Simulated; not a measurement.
**Is this MgZn3O4 structure a true minimum?**

It was reached by relaxing an invented guess, and it needn't be the stable form of this composition.

These are results of DFT PBE, scalar-relativistic, plane waves, PAW, not measurements. Cutoff 420 eV; k points 6×6×6 on the computed 8-atom cell (Γ-centred); Gaussian smearing, width 0.02 eV; no spin polarisation.

The cell below (8 atoms, space group P-43m (No. 215)) is relaxed within its symmetry.

```yaml
crystal:
  lattice:
    - [4.61300, 0.00000, 0.00000]
    - [0.00000, 4.61300, 0.00000]
    - [0.00000, 0.00000, 4.61300]
  atoms:
    - { symbol: Mg, position: [0.00000, 0.00000, 0.00000] }
    - { symbol: Zn, position: [0.50000, 0.00000, 0.50000] }
    - { symbol: Zn, position: [0.50000, 0.50000, 0.00000] }
    - { symbol: Zn, position: [0.00000, 0.50000, 0.50000] }
    - { symbol: O, position: [0.24832, 0.75168, 0.75168] }
    - { symbol: O, position: [0.24832, 0.24832, 0.24832] }
    - { symbol: O, position: [0.75168, 0.75168, 0.24832] }
    - { symbol: O, position: [0.75168, 0.24832, 0.75168] }
```

For the test it was strained at random (σ = 1.5 % a component), the atoms were moved at random (σ = 0.10 Å), and all was relaxed again on a coarse 4×4×4 mesh (in the run’s order of axes) with 0.10 eV smearing, with no symmetry imposed.

Q: What happens?

A: It returns, within 1 meV/atom of the unmoved cell on that mesh and with the same symmetry when read at 0.1 Å. So it is stable against the distortions that fit this cell and that this random move excites. Modes that don't fit the cell aren't tested.

Wall times with 8 atoms in the input, where recorded: PBE single point, 1.9 s; PBE cell relaxation (2 runs), 15 to 44 s each. They ran on one thread of Intel Xeon 6975P-C (Granite Rapids). Launch command: `dft run input.yaml --threads 1 --pin off --max-ram 2560MiB --backend cpu --events-out ev --progress --plain --runs-dir out`. Each time covers all that its run computed. The hosts were shared with other jobs. The program was a development build.
